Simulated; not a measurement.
**Energy ranking of Al₂CrN₃ structures**

Method: DFT PBE, scalar-relativistic, plane waves, PAW. Settings: cutoff 420 eV, Γ-centred meshes spaced at most about 0.3 Å⁻¹, and about 0.25 Å⁻¹ or finer for metals (2π included), Gaussian smearing. Spin is collinear.

Formation energies are uncorrected and refer to the elements' standard structures at the same level (N₂ as a molecule).

All energies are static (0 K, no zero-point motion). The comparison covers the computed candidates alone. For metals, differences of a few meV/atom aren't resolved. Another magnetic order may lie lower.

Invented guesses were relaxed alike, and ends that match in structure, energy and magnetic state were merged. ΔE counts from the first row. Coordination counts N atoms around Al and Cr (those within 1.25 times the shortest such distance or 1.15 times the sum of covalent radii, 1.27 where that leaves under three; a plus sign parts nearer from farther groups). The ends were matched against large subsets of the Crystallography Open Database and the Materials Project, so a missing match doesn't prove that a structure is unreported.

```tsv
#	reached from	type and space group	atoms	Å³/atom	coordination	ΔE (meV/atom)	gap on mesh (eV)	moments	in databases
1	Al and Cr ordered on zinc blende sites	P3m1 (No. 156)	6	10.8	Al 4, Cr 4	0	0.00	parallel, 1.7 μB	no match
2	Al and Cr ordered on rock salt sites	P-3m1 (No. 164)	6	8.7	Al 6, Cr 6	53	0.00	parallel, 2.4 μB	no match
3	Al and Cr ordered on rock salt sites	I4/mmm (No. 139)	6	8.7	Al 6, Cr 6	53	0.00	parallel, 2.3 μB	no match
4	random cell	I4mm (No. 107)	6	11.2	Al 4, Cr 1+4	1202	0.00	parallel, 2.5 μB	no match
```

The lowest: Space group P3m1 (No. 156), trigonal, a = 3.109 Å, c = 7.713 Å. Al on its first site has 4 N at 1.89–1.93 Å; around Al on its second site lie 4 N at 1.90–1.93 Å; Cr has 4 N at 1.92–1.97 Å; N on its first site is surrounded by 3 Al at 1.89 Å and 1 Cr at 1.97 Å; N on its second site has 3 Cr at 1.92 Å and 1 Al at 1.93 Å; 1 more site not described. Its energy over the elements is −0.94 eV/atom. A negative formation energy is needed for stability but isn't enough: competing phases decide. An observed structure of this formula, if there is one, may be missing.

```yaml
crystal:
  lattice:
    - [3.10856, 0.00000, 0.00000]
    - [-1.55428, 2.69209, 0.00000]
    - [0.00000, 0.00000, 7.71253]
  atoms:
    - { symbol: Al, position: [0.00000, 0.00000, 0.99971] }
    - { symbol: Al, position: [0.66667, 0.33333, 0.32867] }
    - { symbol: Cr, position: [0.33333, 0.66667, 0.66871] }
    - { symbol: N, position: [0.33333, 0.66667, 0.92405] }
    - { symbol: N, position: [0.66667, 0.33333, 0.57949] }
    - { symbol: N, position: [0.00000, 0.00000, 0.24936] }
```

The second: Space group P-3m1 (No. 164), trigonal, a = 2.910 Å, c = 7.129 Å. Al has 6 N at 2.03–2.05 Å; Cr is surrounded by 6 N at 2.09 Å; around N on a site of symmetry 3m lie 3 Al at 2.03 Å and 3 Cr at 2.09 Å; around N on a site of symmetry -3m lie 6 Al at 2.05 Å. Counting N atoms around Al and Cr, the first has Al 4, Cr 4 and the second has Al 6, Cr 6. Cells relaxed within their symmetry can be saddle points. Some types were kept out of the candidates beforehand, so the set may lack a known form.
